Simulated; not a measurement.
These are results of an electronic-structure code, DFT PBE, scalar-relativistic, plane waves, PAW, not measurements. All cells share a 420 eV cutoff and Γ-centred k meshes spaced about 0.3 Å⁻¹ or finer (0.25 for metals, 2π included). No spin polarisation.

All energies are static (0 K, no zero-point motion).

Two forms of Li4ZrN2 were relaxed alike.

A.

```xyz
7
Lattice="3.2669 0.0000 0.0000 -1.6335 2.8292 0.0000 0.0000 0.0000 9.4661" Properties=species:S:1:pos:R:3 pbc="T T T"
Li    0.0000    1.8862    3.5032
Li    1.6335    0.9431    1.9953
Li    0.0000    1.8862    5.9630
Li    1.6335    0.9431    7.4709
Zr    0.0000    0.0000    0.0000
N     0.0000    1.8862    1.3479
N     0.0000    1.8862    8.1183
```

B.

```xyz
7
Lattice="5.6826 -1.8079 0.0000 5.6826 1.8079 0.0000 -1.9439 0.0000 4.6327" Properties=species:S:1:pos:R:3 pbc="T T T"
Li    8.1752    0.0000    4.0701
Li    9.9989    0.0000    2.3830
Li    5.7729    0.0000    0.5647
Li    5.6373    0.0000    3.5260
Zr    1.9772    0.0000    1.3777
N    -1.0642    0.0000    4.3400
N     7.1878    0.0000    2.2694
```

Question: Which would you expect to be lower, and how large is the difference?

Answer: B is lower, by 21 meV/atom. A has space group P-6m2 (No. 187), 12.5 Å³/atom and no gap on its mesh; B has space group Cm (No. 8), 13.6 Å³/atom and a gap of 0.19 eV. Counting Li or Zr atoms around N (for each partner element, those within 1.25 times its shortest distance or 1.15 times the sum of covalent radii, where it is the nearest in units of that sum or under 1.3; a plus sign parts groups by distance over the sum of covalent radii; a slash parts the counts of unlike sites), A has N 7 and B has N 2+3/1+6. The lower one is the more open, so pressure narrows the difference. In A, Li on its first site has 1 N at 2.16 Å and 4 Li at 2.41–2.46 Å; around Zr lie 6 N at 2.32 Å, 6 Li at 2.75 Å and 6 Zr at 3.27 Å; N is surrounded by 3 Li at 1.99 Å, 1 Li at 2.16 Å and 3 Zr at 2.32 Å; 1 more site not described. In B, Li on its first site is surrounded by 2 N at 2.05–2.14 Å, 4 Li at 2.48–2.60 Å, 1 Li at 2.95 Å and 2 Zr at 3.28 Å; around Zr lie 3 N at 2.00–2.07 Å, 2 Li at 2.74 Å, 6 Li at 3.07–3.28 Å, 6 Li at 3.46–3.76 Å and 2 Zr at 3.62 Å; N on its first site is surrounded by 1 Li at 1.98 Å, 1 Zr at 2.00 Å and 5 Li at 2.14–2.23 Å; 4 more sites not described. Both come from trial cells of a structure search, whose lowest cell (P-3m1, 12.2 Å³/atom) lies 83 meV/atom below the lower of the two.

The k mesh leaves some 4 meV/atom of noise in the energy of each metallic cell. Kohn–Sham gaps at this level usually fall short of measured ones. Trial moments fell under 0.15 μB along the way in P-6m2; another start might hold them. Small gaps are read on the mesh alone, and bands can cross between its points. With atoms moved at random, B came back. A had no clear such test and can be a saddle point. Some structure types and database cells were kept out of the candidates from the start, so a known form may be missing.

Wall time of the runs with 7 atoms in the input, where recorded: PBE single point, 5.7 s; PBE cell relaxation (3 runs), 27 to 64 s each. They ran on one thread of AMD EPYC 9R45 (Zen 5). Launch command: `dft run input.yaml --threads 1 --pin off --max-ram 2560MiB --backend cpu --events-out ev --progress --plain --runs-dir out`. Each time covers all that its run computed. The hosts were shared, so the times are rough. The program was a development build.
